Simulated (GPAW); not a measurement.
Set up this calculation in GPAW 26.7.0, as an ASE script.

```
Task                : relaxation of the atoms
Functional          : PBE
Potentials or basis : GPAW PAW data sets (gpaw-data 1.2.1)
Cutoff              : 800 eV
Basis               : pw
k mesh              : 7 × 7 × 7
Occupations         : fermi-dirac, width 0.05 eV
Spin                : collinear spin, ferromagnetic start
Starting moments    : [2.0, 0.0] μB
Maxiter             : 150
Optimizer           : BFGS
Fmax                : 0.02 eV/Å
Max steps           : 60
Convergence         : density=1e-05 forces=0.0001
```

The system is CoO.

```
Co O
1.0
     2.62194    0.00000    0.00000
     0.00000    2.57053    0.00000
     0.00000    0.00000    2.57053
Co O
1 1
Direct
  0.00000 0.00000 0.00000
  0.50000 0.50000 0.50000
```

Measurements of this composition are mostly on another form, of space group No. 225.

The cell isn't the ideal one: strain = 0.02.

These files were run (other wordings do the same):

run.py

```python
from ase import Atoms
from ase.io import write
from ase.optimize import BFGS
from gpaw import GPAW, PW

atoms = Atoms(['Co', 'O'],
              cell=[[2.6219368362, 0.0, 0.0],
                    [0.0, 2.57052631, 0.0],
                    [0.0, 0.0, 2.57052631]],
              scaled_positions=[[0.0, 0.0, 0.0],
                                [0.5, 0.5, 0.5]],
              pbc=True)
atoms.set_initial_magnetic_moments([2.0, 0.0])

calc = GPAW(mode=PW(800),
            xc='PBE',
            kpts={'size': (7, 7, 7), 'gamma': True},
            occupations={'name': 'fermi-dirac', 'width': 0.05},
            nbands=17,
            convergence={'density': 1e-05, 'forces': 0.0001},
            maxiter=150,
            txt='gpaw.txt')
atoms.calc = calc
opt = BFGS(atoms, trajectory='relax.traj', logfile='-')
done = opt.run(fmax=0.02, steps=60)
calc.write('gs.gpw')
write('result.traj', atoms)
print('Converged:', done)
print('Cell:', atoms.cell.cellpar().round(4))
print('Volume:', round(atoms.get_volume(), 4))
print(atoms.get_scaled_positions().round(5))
```

Potentials or basis: GPAW PAW data sets (gpaw-data 1.2.1), pw.

Run with:

```sh
$ OMP_NUM_THREADS=1 python run.py
```

It gave:

The band gap on the k mesh is none (metal or under the smearing width). The net moment is 3.00 μB per cell and the site moments are Co +2.49; O +0.34 μB.

Caveat: the density grid can change from cell to cell, which puts small steps into energies and stress; each step starts from the last one's moments, so a moment once lost doesn't come back; the relaxation stopped at its first step, so nothing moved; the real-space grid changes only in steps as the cell moves; a cell with one magnetic atom can't hold antiferromagnetic order, which such compounds often take; semilocal functionals often make such compounds metallic where correlation or magnetic order opens a gap, which also shifts bond lengths.

Run time: 27 s on 1 thread of Arm Neoverse V2 (shared host), peak memory 0.16 GiB.
